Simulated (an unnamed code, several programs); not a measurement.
An ordered 8-atom cell of Al3GaN4 on the zincblende lattice (R3m), relaxed with r2SCAN in the unnamed code (plane waves, PAW): it is trigonal, R3m (No. 160); a = 3.113 Å, c = 30.504 Å in the conventional setting, 10.66 Å³ an atom. Around Al lie 4 N at 1.88–1.90 Å; around Al lie 4 N at 1.89–1.90 Å; around Ga lie 4 N at 1.93–1.96 Å; around N lie 4 Al at 1.89–1.90 Å; around N lie 3 Al at 1.90 Å and 1 Ga at 1.96 Å; around N lie 1 Al at 1.88 Å and 3 Ga at 1.93 Å. The cell was then scaled with its shape and fractional coordinates held, which makes it stiffer than a relaxed compression. No spin polarisation and no zero-point or thermal motion; the cell was built from a prototype and may be hypothetical.

```
V (Å³/atom)  E (meV/atom)
     10.025         27.52
     10.345          6.54
     10.665          0.00
     11.304         22.55
```

Problem. Pass a cubic E = c₀ + c₁u + c₂u² + c₃u³, with u = V − 10.585 Å³, through these points.

Solution. c₀ = 0.39, c₁ = -9.839, c₂ = 63.528, c₃ = -9.6938 (meV and Å³).

Problem. Where is the minimum, and what bulk modulus follows?

Solution. dE/du = 0 at u = +0.079, so V₀ = 10.66 Å³. B = V₀ d²E/dV² = 10.66 × (2c₂ + 6c₃u) = 10.66 × 122.470 = 1306 meV/Å³, and 1 meV/Å³ is 0.16022 GPa: 209 GPa. A third-order Birch-Murnaghan fit to all five points gives 10.66 Å³ and 207 GPa.

Problem. Predict the energy and the pressure at the withheld volume, 10.985 Å³.

Solution. With u = +0.400: E ≈ 6.00 meV and P = −dE/dV ≈ -5.82 GPa. The run gives 5.91 meV and, from its stress, -5.78 GPa.

Time and hardware: 5 of the runs behind this (r2SCAN single point; inputs of 8 atoms) needed 19 to 22 s of wall time each (median 19 s), on 2 threads of Arm Neoverse V1. Launch command: `dft run input.yaml --threads 2 --pin off --max-ram 3686MiB --backend cpu --events-out ev --progress --plain --runs-dir out`. The hosts were shared, and the unnamed code was a development build.
